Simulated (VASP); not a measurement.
# CaO in VASP: relaxation of the atoms with PBE

Aim: the relaxation of the atoms of CaO with PBE.

All numbers are computed with VASP 6.6.1; they aren't measurements. Logs are shortened: lines on timing, memory, paths and dates and some standing lists are left out, and cuts for length are marked.

### Step 1. Starting point

The cell holds a slab with vacuum, 8 atoms: a = 3.421 Å, b = 3.421 Å, c = 21.257 Å, α = 90.00°, β = 90.00°, γ = 90.00°.

The cell was built by a generator and needn't be a form met in nature.

### Step 2. Relaxation of the atoms, PBE

Input file INCAR:

```
SYSTEM = CaO
ALGO = Normal ; DIPOL = 0.5 0.5 0.500
EDIFF = 1E-6 ; EDIFFG = -0.01
ENCUT = 520 ; GGA = PE
IBRION = 2 ; IDIPOL = 3
ISIF = 2 ; ISMEAR = 0
KPAR = 2 ; LASPH = .TRUE.
LCHARG = .FALSE. ; LDIPOL = .TRUE.
LREAL = .FALSE. ; LWAVE = .FALSE.
NELM = 120 ; NSW = 90
PREC = Accurate ; SIGMA = 0.03
```

Input file KPOINTS:

```
k-points
0
G
  8 8 1
  0 0 0
```

Input file POSCAR:

```
CaO
1.0
    3.4209260200      0.0000000000      0.0000000000
    0.0000000000      3.4209260200      0.0000000000
    0.0000000000      0.0000000000     21.2568800000
Ca O
4 4
Direct
    0.0000000000      0.0000000000      0.3293051500
    0.5000000000      0.5000000000      0.4431017200
    0.0000000000      0.0000000000      0.5568982800
    0.5000000000      0.5000000000      0.6706948500
    0.5000000000      0.5000000000      0.3293051500
    0.0000000000      0.0000000000      0.4431017200
    0.5000000000      0.5000000000      0.5568982800
    0.0000000000      0.0000000000      0.6706948500
```

Potentials or basis: VASP PAW PBE potentials, release 64 (Ca_sv, O).

Run with:

```console
> cat potpaw_PBE.64/Ca_sv/POTCAR potpaw_PBE.64/O/POTCAR > POTCAR
> mpirun -np 2 vasp_std > vasp.out
```

OUTCAR:

```text
SYSTEM = CaO
   EDIFF = 1E-6
   EDIFFG = -0.01
   ENCUT = 520
   GGA = PE
   IBRION = 2
   ISIF = 2
   ISMEAR = 0
   LASPH = .TRUE.
   LREAL = .FALSE.
   NELM = 120
   NSW = 90
   PREC = Accurate

 ion  position               nearest neighbor table
   1  0.000  0.000  0.329-   5 2.42   5 2.42   5 2.42   5 2.42   6 2.42
   2  0.500  0.500  0.443-   7 2.42   6 2.42   6 2.42   6 2.42   6 2.42   5 2.42
   3  0.000  0.000  0.557-   6 2.42   7 2.42   7 2.42   7 2.42   7 2.42   8 2.42
   4  0.500  0.500  0.671-   8 2.42   8 2.42   8 2.42   8 2.42   7 2.42
   5  0.500  0.500  0.329-   1 2.42   1 2.42   1 2.42   1 2.42   2 2.42
   6  0.000  0.000  0.443-   3 2.42   2 2.42   2 2.42   2 2.42   2 2.42   1 2.42
   7  0.500  0.500  0.557-   2 2.42   3 2.42   3 2.42   3 2.42   3 2.42   4 2.42
   8  0.000  0.000  0.671-   4 2.42   4 2.42   4 2.42   4 2.42   3 2.42

  LATTYP: Found a simple tetragonal cell.
 ALAT       =     3.4209260200
 C/A-ratio  =     6.2137795076

  Lattice vectors:

 A1 = (   3.4209260200,   0.0000000000,   0.0000000000)
 A2 = (   0.0000000000,   3.4209260200,   0.0000000000)
 A3 = (   0.0000000000,   0.0000000000,  21.2568800000)

Analysis of symmetry for initial positions (statically):
=====================================================================
 Subroutine PRICEL returns:
 Original cell was already a primitive cell.

 Routine SETGRP: Setting up the symmetry group for a
 simple tetragonal supercell.

 Subroutine GETGRP returns: Found 16 space group operations
 (whereof  8 operations were pure point group operations)
 out of a pool of 16 trial point group operations.

The static configuration has the point symmetry C_4v.
 The point group associated with its full space group is D_4h.

Analysis of symmetry for dynamics (positions and initial velocities):
=====================================================================
 Subroutine PRICEL returns:
 Original cell was already a primitive cell.

 Routine SETGRP: Setting up the symmetry group for a
 simple tetragonal supercell.

 Subroutine GETGRP returns: Found 16 space group operations
 (whereof  8 operations were pure point group operations)
 out of a pool of 16 trial point group operations.

The dynamic configuration has the point symmetry C_4v.
 The point group associated with its full space group is D_4h.

 Subroutine INISYM returns: Found 16 space group operations
 (whereof  8 operations are pure point group operations),
 and found     1 'primitive' translations

----------------------------------------------------------------------------------------

                                     Primitive cell

  volume of cell :     248.7636

  direct lattice vectors                    reciprocal lattice vectors
     3.420926020  0.000000000  0.000000000     0.292318511  0.000000000  0.000000000
     0.000000000  3.420926020  0.000000000     0.000000000  0.292318511  0.000000000
     0.000000000  0.000000000 21.256880000     0.000000000  0.000000000  0.047043592

  length of vectors
     3.420926020  3.420926020 21.256880000     0.292318511  0.292318511  0.047043592

  position of ions in fractional coordinates (direct lattice)
     0.000000000  0.000000000  0.329305150
     0.500000000  0.500000000  0.443101720
     0.000000000  0.000000000  0.556898280
     0.500000000  0.500000000  0.670694850
     0.500000000  0.500000000  0.329305150
     0.000000000  0.000000000  0.443101720
     0.500000000  0.500000000  0.556898280
     0.000000000  0.000000000  0.670694850

  ion indices of the primitive-cell ions
   primitive index   ion index
                 1           1
                 2           2
                 3           3
                 4           4
                 5           5
                 6           6
[... 54 lines left out ...]
 SYSTEM =  CaO
   PREC   = accura    normal or accurate (medium, high low for compatibility)
   ISTART =      0    job   : 0-new  1-cont  2-samecut
   ICHARG =      2    charge: 1-file 2-atom 10-const
   ISPIN  =      1    spin polarized calculation?
   LNONCOLLINEAR =      F non collinear calculations
   LSORBIT =      F    spin-orbit coupling
   LASPH  =      T    aspherical Exc in radial PAW
   ENCUT  =  520.0 eV  38.22 Ry    6.18 a.u.   6.36  6.36 39.52*2*pi/ulx,y,z
   NELM   =    120;   NELMIN=  2; NELMDL= -5     # of ELM steps
   EDIFF  = 0.1E-05   stopping-criterion for ELM
   LREAL  =      F    real-space projection
   EDIFFG = -.1E-01   stopping-criterion for IOM
   NSW    =     90    number of steps for IOM
   IBRION =      2    ionic relax: 0-MD 1-quasi-New 2-CG
   NFREE  =      1    steps in history (QN), initial steepest desc. (CG)
   ISIF   =      2    stress and relaxation
   ISYM   =      2    0-nonsym 1-usesym 2-fastsym
   POTIM  = 0.5000    time-step for ionic-motion
   TEBEG  =    0.0;   TEEND  =   0.0 temperature during run
   PSTRESS=    0.0 pullay stress
   NELECT =      64.0000    total number of electrons
   NUPDOWN=      -1.0000    fix difference up-down
   EMIN   =  10.00;   EMAX   =-10.00  energy-range for DOS
   EFERMI =   0.00;   METHOD = LEGACY
   ISMEAR =     0;   SIGMA  =   0.03  broadening in eV -4-tet -1-fermi 0-gaus
   EFERMI_NEDOS =   21; number of points for ismear=-14 and -15
   IALGO  =     38    algorithm
   IMIX   =      4    mixing-type and parameters
     AMIX     =   0.40;   BMIX     =  1.00
     AMIX_MAG =   1.60;   BMIX_MAG =  1.00
  volume/ion in A,a.u.               =      31.10       209.84
  Fermi-wavevector in a.u.,A,eV,Ry     =   1.041212  1.967606 14.750383  1.084123
  Thomas-Fermi vector in A             =   2.175823
   LORBIT       =      0    0 simple, 1 ext, 2 COOP (PROOUT), +10 PAW based schemes
   GGA     = PE    functional components
   LHFCALC =     F    Hartree Fock is set to
   AEXX    =    0.0000 exact exchange contribution
   IVDW    =     0    specifies the selected vdW correction
   LEPSILON=     F    determine dielectric tensor
   LRPA    =     F    only Hartree local field effects (RPA)
 conjugate gradient relaxation of ions
 non-spin polarized calculation
 Gauss-broadening in eV      SIGMA  =   0.03
  energy-cutoff  :      520.00
  volume of cell :      248.76
 maximum number of plane-waves:      6728
 NGX is ok and might be reduce to    28
   NGX = 13   NGY = 13   NGZ = 79

--------------------------------------- Ionic step        1  -------------------------------------------

 number of electron      63.9999992 magnetization

 Free energy of the ion-electron system (eV)
  ---------------------------------------------------
  ext. energy  EPLUGINS =         0.00000000
  ---------------------------------------------------
  free energy    TOTEN  =       -50.27573796 eV

  energy without entropy =      -50.27573796  energy(sigma->0) =      -50.27573796

------------------------ aborting loop because EDIFF is reached ----------------------------------------

  FORCE on cell =-STRESS in cart. coord.  units (eV):
  Direction    XX          YY          ZZ          XY          YZ          ZX
  --------------------------------------------------------------------------------------
  -------------------------------------------------------------------------------------
  Total       -3.1314961     -3.1314961     -1.1699960      0.0000000      0.0000000      0.0000000
  in kB      -20.1685913    -20.1685913     -7.5354307      0.0000000      0.0000000      0.0000000
  external PRESSURE =     -15.9575378 kB  Pullay stress =       0.0000000 kB
[... 107 lines left out ...]
  FREE ENERGIE OF THE ION-ELECTRON SYSTEM (eV)
  ---------------------------------------------------
  free  energy   TOTEN  =       -50.2871146218 eV

  energy  without entropy=      -50.2871146218  energy(sigma->0) =      -50.28711462

[... ionic steps 4 to 9 ...]

--------------------------------------- Ionic step       10  -------------------------------------------

 number of electron      63.9999986 magnetization

------------------------ aborting loop because EDIFF is reached ----------------------------------------
[... 37 lines left out ...]
--------------------------------------- Ionic step       11  -------------------------------------------

 number of electron      63.9999986 magnetization

 dipolmoment           0.000000      0.000000      0.000000 electrons x Angstroem

------------------------ aborting loop because EDIFF is reached ----------------------------------------

  FORCE on cell =-STRESS in cart. coord.  units (eV):
  Direction    XX          YY          ZZ          XY          YZ          ZX
  --------------------------------------------------------------------------------------
  -------------------------------------------------------------------------------------
  Total       -2.7706823     -2.7706823     -0.0987374      0.0000000      0.0000000      0.0000000
  in kB      -17.8447481    -17.8447481     -0.6359240      0.0000000      0.0000000      0.0000000
  external PRESSURE =     -12.1084734 kB  Pullay stress =       0.0000000 kB
[... 29 lines left out ...]
--------------------------------------- Ionic step       12  -------------------------------------------

 number of electron      63.9999986 magnetization

 dipolmoment           0.000000      0.000000     -0.000000 electrons x Angstroem

 Free energy of the ion-electron system (eV)
  ---------------------------------------------------
  ext. energy  EPLUGINS =         0.00000000
  ---------------------------------------------------
  free energy    TOTEN  =       -50.29009409 eV

  energy without entropy =      -50.29009409  energy(sigma->0) =      -50.29009409

 E-fermi :  -0.9456     XC(G=0):  -5.3762

 val. band max:       -1.1220494046   @ k =   0.0000   0.0000   0.0000
 cond. band min:       1.7446972999   @ k =   0.0000   0.0000   0.0000
 fundamental gap:      2.8667467046
 Fermi energy:        -0.9455677882

 k-point     1 :       0.0000    0.0000    0.0000
  band No.  band energies     occupation
      1     -39.2967      2.00000
      2     -39.2963      2.00000
      3     -38.8700      2.00000
      4     -38.8100      2.00000
      5     -20.6052      2.00000
      6     -20.5803      2.00000
[... 604 lines left out ...]
     37       5.3108      0.00000
     38       5.3108      0.00000

------------------------ aborting loop because EDIFF is reached ----------------------------------------

 vacuum level on the upper side and lower side of the slab       (xc-potential included)        -0.077        -0.077

  FORCE on cell =-STRESS in cart. coord.  units (eV):
  Direction    XX          YY          ZZ          XY          YZ          ZX
  --------------------------------------------------------------------------------------
  -------------------------------------------------------------------------------------
  Total       -2.7717154     -2.7717154     -0.1238222      0.0000000      0.0000000      0.0000000
  in kB      -17.8514021    -17.8514021     -0.7974843      0.0000000      0.0000000      0.0000000
  external PRESSURE =     -12.1667628 kB  Pullay stress =       0.0000000 kB
[... 23 lines left out ...]
  FREE ENERGIE OF THE ION-ELECTRON SYSTEM (eV)
  ---------------------------------------------------
  free  energy   TOTEN  =       -50.2900940850 eV

  energy  without entropy=      -50.2900940850  energy(sigma->0) =      -50.29009409

 reached required accuracy - stopping structural energy minimisation

 vacuum level on the upper side and lower side of the slab         2.784         2.784
```

It took 12 min on 2 MPI ranks of Intel Xeon Platinum 8259CL at 2.50GHz (Skylake/Cascade Lake), shared host; peak memory 0.41 GiB.

Results:

```
Free energy                  : -50.2901 eV
Energy gained by relaxing    : 1.8 meV/atom
Ionic steps                  : 12
Largest force after relaxing : 0.004 eV/Å
Band gap on the k mesh       : 2.87 eV, direct
```

Forces in eV/Å, atoms in the order of the input:
```
Ca   0.000  0.000  0.000
Ca   0.000  0.000  0.000
Ca   0.000  0.000  0.000
Ca   0.000  0.000  0.000
O    0.000  0.000  0.000
O    0.000  0.000 -0.004
O    0.000  0.000  0.004
O    0.000  0.000  0.000
```

Step by step:
| step | energy change (eV) | largest force (eV/Å) | pressure (GPa) |
| --- | --- | --- | --- |
| 1 | 0.0000 | 0.1958 | -1.60 |
| 2 | -0.0063 | 0.1323 | -1.55 |
| 3 | -0.0114 | 0.0980 | -1.42 |
| 4 | -0.0116 | 0.0919 | -1.45 |
| 5 | -0.0127 | 0.0385 | -1.40 |
| 6 | -0.0127 | 0.0462 | -1.39 |
| 7 | -0.0132 | 0.0381 | -1.36 |
| 8 | -0.0141 | 0.0228 | -1.28 |
| 9 | -0.0135 | 0.0504 | -1.10 |
| 10 | -0.0142 | 0.0247 | -1.22 |
| 11 | -0.0143 | 0.0149 | -1.21 |
| 12 | -0.0144 | 0.0037 | -1.22 |

Final structure:
```
CELL_PARAMETERS angstrom
3.42093 0.00000 0.00000
0.00000 3.42093 0.00000
0.00000 0.00000 21.25688
ATOMIC_POSITIONS crystal
Ca 0.00000 0.00000 0.33077
Ca 0.50000 0.50000 0.44294
Ca 0.00000 0.00000 0.55706
Ca 0.50000 0.50000 0.66923
O 0.50000 0.50000 0.33163
O 0.00000 0.00000 0.44237
O 0.50000 0.50000 0.55763
O 0.00000 0.00000 0.66837
```
